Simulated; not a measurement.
# Calculated with an electronic-structure code: LaSb2Au, settings compared

Launch command:

```bash
dft run input.yaml --threads 1 --pin off --max-ram 2560MiB --backend cpu --events-out ev --progress --plain --runs-dir out
```

The input file (plane waves):

```yaml
crystal:
  lattice:
    - [4.3401, 0.0, 0.0]
    - [0.0, 4.3401, 0.0]
    - [0.0, 0.0, 10.663035]
  atoms:
    - { symbol: Sb, position: [0.75, 0.25, 0.0] }
    - { symbol: Sb, position: [0.25, 0.75, 0.0] }
    - { symbol: Au, position: [0.75, 0.25, 0.5] }
    - { symbol: Au, position: [0.25, 0.75, 0.5] }
    - { symbol: Sb, position: [0.25, 0.25, 0.67363] }
    - { symbol: Sb, position: [0.75, 0.75, 0.32637] }
    - { symbol: La, position: [0.25, 0.25, 0.23788] }
    - { symbol: La, position: [0.75, 0.75, 0.76212] }
  symmetry: { tolerance: 0.0003 }
kpoints:
  mp_grid: { grid: [4, 4, 2], shift: [0, 0, 0] }
magnetization:
  spin_polarized: false
scf:
  occupations: { method: methfessel_paxton, width: 0.0598 }
hamiltonian:
  pseudopotentials: { kind: paw }
  xc: pbe
basis:
  ecutwfc: 420
output:
  forces: true
  stress: true
  eigenvalues: true
```

Origin of the cell: a known structure type with other elements, at an estimated volume, so it need not be a known compound.

Output of this run (shortened):

```
Pseudopotentials: kind: paw
Pseudopotential: Sb, paw, valence charge 15, recommended cutoff 420 eV (normal), Sb.paw
Pseudopotential: Au, paw, valence charge 19, recommended cutoff 420 eV (normal), Au.paw
Pseudopotential: La, paw, valence charge 11, recommended cutoff 420 eV (normal), La.paw
Functional definition: PBE
  exchange = pbe_x(kappa = kappa, mu = beta*pi^2/3)
  correlation = pbe_c(beta = beta)
Crystal: 8 atoms, lattice volume = 200.854 Å³
Basis set: ecut = 420 eV, 3891 PW (Γ), exchange–correlation on 60×60×144 points (8 copies of the dense FFT grid, shifted against one another)
Bands: 72, of which v1, the nominal top of the filled ones, is band 60 counted from 1 (59 counted from 0)
Symmetry: 16 space group operations
Space group: P4/nmm (ITA 129), of the structure as read, at distance tolerance 1.8e-3 Å
[… 7 lines left out …]
Initial density: superposition of atomic densities (neutral atoms: chi_scale 0, normalization atom), corrected by the library's trained network
Functional: x = pbe(κ = 0.804, μ = 0.219515), c = pbe(β = 0.066725)
SCF iter   1: F=—  HF=-64742.827847 eV  Δρ=3.22e-3  dr2=4.33e-2  defer=3
SCF iter   2: F=—  HF=-64742.826898 eV  S|Δr|=    0.00e0  Δρ=1.82e-3  dr2=6.11e-3  defer=82
SCF iter   3: F=—  HF=-64742.827569 eV  S|Δr|=    0.00e0  Δρ=6.81e-4  dr2=1.16e-3  defer=46
SCF iter   4: F=—  HF=-64742.827653 eV  S|Δr|=    0.00e0  Δρ=1.85e-4  dr2=6.95e-5  defer=46
SCF iter   5: F=—  HF=-64742.827661 eV  S|Δr|=    0.00e0  Δρ=5.05e-5  dr2=5.53e-6  defer=46
SCF iter   6: F=—  HF=-64742.827661 eV  S|Δr|=    0.00e0  Δρ=1.70e-5  dr2=7.11e-7  defer=46
SCF iter   7: F=-64742.827661 eV  HF=-64742.827661 eV  S|Δr|=    0.00e0  Δρ=3.69e-6  dr2=2.53e-8
SCF 1 converged in 7 iterations: F = -64742.827661 eV  dr2 = 2.53e-8
SCF converged after 7 iterations
Stability not checked: this state was not tested for a lower state beside it, because cold or Methfessel-Paxton smearing, or corrected tetrahedra, fill the levels in a way that the test cannot read (fill_not_monotonic; […]
Free energy (F): -64742.827661 eV
Harris-Foulkes:  -64742.827661 eV  (|F-HF|=2.15e-9)
Internal energy: -64742.827702 eV  (E = F + TS)
E sigma→0 (E₀):  -64742.827672 eV
Entropy (-TS):   0.000041 eV (0.005 meV/atom)
Fermi energy:    13.590750 eV
--- Per-component energies (eV) ---
  E_band       = -1142.543832
  E_kinetic    = 2431.905444
  E_local      = -13164.840363  (includes V_loc(G=0)·N_el)
  E_nonlocal   = 1791.695346
  E_hartree    = 5937.450641
  E_xc         = -1294.187873
  E_vxc        = -1238.701606  (∫ρ·V_xc dr)
  E_paw        = -48553.231243  (= ΣΔE_a)
  E_vpaw       = -2837.511656  (= ΣTr[D̂ρ^β])
  E_aug_tail   = 0.002810  (compensation charges beyond the density's cutoff)
  E_ewald      = -11891.622464
  E_smearing   = 0.000041  (= −TS)
  Σ components = -64742.827661   (vs F -64742.827661, Δ=0.00e0)
--- Forces (eV/Å), atoms counted from 1 ---
  atom   1  Sb     0.000000     0.000000     0.000000
[… 2 lines left out …]
  atom   4  Au     0.000000     0.000000     0.000000
  atom   5  Sb     0.000000     0.000000     0.062490
  atom   6  Sb     0.000000     0.000000    -0.062490
  atom   7  La    -0.000000     0.000000     0.347722
  atom   8  La     0.000000     0.000000    -0.347722
  max |Σ_I F_I| component: 0.00e0 eV/Å
--- Stress (GPa, compression-positive) ---
        5.473687       0.000000       0.000000
        0.000000       5.473687       0.000000
        0.000000       0.000000       3.098414
  P = ⅓ Tr σ = 4.6819 GPa (46.819 kbar)
```

The same input was run again with these changes:

1. `hamiltonian.hubbard` default → { sites: [{ species: Au, l: d, u_eff: 3.0 }], double_counting: fll }; `magnetization` { spin_polarized: false } → { spin_polarized: true } (starts: small); `scf.mixing.preconditioner` default → kerker_dos; typed moments: Sb1 0.2, Sb2 0.2, Au3 0.2, Au4 0.2, Sb5 0.2, Sb6 0.2, La7 0.2, La8 0.2
2. `crystal.symmetry` { tolerance: 0.0003 } → { detect: false }; `magnetization` { spin_polarized: false } → { spin_polarized: true } (starts: small); typed moments: Sb1 0.2, Sb2 0.2, Au3 0.2, Au4 0.2, Sb5 0.2, Sb6 0.2, La7 0.2, La8 0.2
3. `basis.ecutwfc` 420 → "800 eV"
4. `crystal.lattice` scaled; `scf.max_iter` default → 60

```json
{"run": "base", "end": "converged", "SCF iterations": "7", "P (GPa)": "4.68", "max force component (eV/Å)": "0.348", "moment (μB)": "–", "ΔE(σ→0) (meV/atom)": "0"}
{"run": "1", "end": "converged", "SCF iterations": "21", "P (GPa)": "5.33", "max force component (eV/Å)": "0.233", "moment (μB)": "0.00", "ΔE(σ→0) (meV/atom)": "–"}
{"run": "2", "end": "converged", "SCF iterations": "22", "P (GPa)": "4.68", "max force component (eV/Å)": "0.348", "moment (μB)": "0.00", "ΔE(σ→0) (meV/atom)": "0.00"}
{"run": "3", "end": "converged", "SCF iterations": "7", "P (GPa)": "4.68", "max force component (eV/Å)": "0.348", "moment (μB)": "–", "ΔE(σ→0) (meV/atom)": "-1.32"}
{"run": "4", "end": "converged", "SCF iterations": "10", "P (GPa)": "1077.91", "max force component (eV/Å)": "49.572", "moment (μB)": "–", "ΔE(σ→0) (meV/atom)": "–"}
```

Energies are compared only where functional, datasets, charge and starting cell are the same.

Not properties of the system: run 4 (a lattice far too small).

Caveats of the base run: no spin-orbit coupling, though heavy elements are present; the k mesh is coarse if the cell is a metal.

Run 1: a starting moment was lost.
Run 2: a starting moment was lost.

The base run ran for 9.9 s on 1 thread of Intel(R) Xeon(R) Platinum 8259CL CPU @ 2.50GHz (Skylake/Cascade Lake) (shared host), peak memory 0.58 GiB, from the program's own first density.
